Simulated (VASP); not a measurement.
LaP under changes of volume

One of the cells (30.320 Å³/atom); the others are scaled copies at fixed shape and fractional positions:

```xyz
2
Lattice="3.4655 0.0000 0.0000 -1.7327 3.0012 0.0000 0.0000 0.0000 5.8305" Properties=species:S:1:pos:R:3 pbc="T T T"
La    0.0000    0.0000    0.0000
P     0.0000    0.0000    2.9152
```

The cell was built by a generator and needn't be a form met in nature.

```yaml
Program: VASP 6.6.1
Functional: PBE
Potentials_or_basis: VASP PAW PBE potentials, release 64 (La, P)
Cutoff: 520 eV
k_mesh: 9 × 9 × 5
Occupations: fermi-dirac, width 0.05 eV
Spin: no spin polarisation
```

```tsv
volume (Å³/atom)	energy over the lowest point (meV/atom)	pressure (GPa)
27.942	?	?
28.537	4.41	1.6
29.131	0.00	0.7
30.320	0.39	-0.8
30.915	4.73	-1.5
31.509	11.52	-2.1
```

Q: What does the run at 27.942 Å³/atom give?

A: Energy over the lowest point 12.15 meV/atom; pressure 2.4 GPa.

Worked out: A Birch-Murnaghan fit of order 3 (a polynomial in V^(-2/3)) to the other rows has its minimum at 29.68 Å³/atom with B0 = V·E''(V) = 39 GPa and B' = 3.1 at fixed shape and positions, which overstates the stiffness. It gives 12.26 meV/atom at 27.942 Å³/atom, against the run's 12.15, and -dE/dV = 2.6 GPa, against 2.4.

Energies are extrapolated to zero smearing.

Timing: 6 timed runs behind this (PBE equation of state; inputs of 2 atoms) took 38 to 44 s of wall time each (median 42 s), on one MPI rank of Intel Xeon Platinum 8488C (Sapphire Rapids). Launch command: `mpirun -np 1 vasp_std > vasp.out`. The hosts were shared with other jobs, which can slow a run.
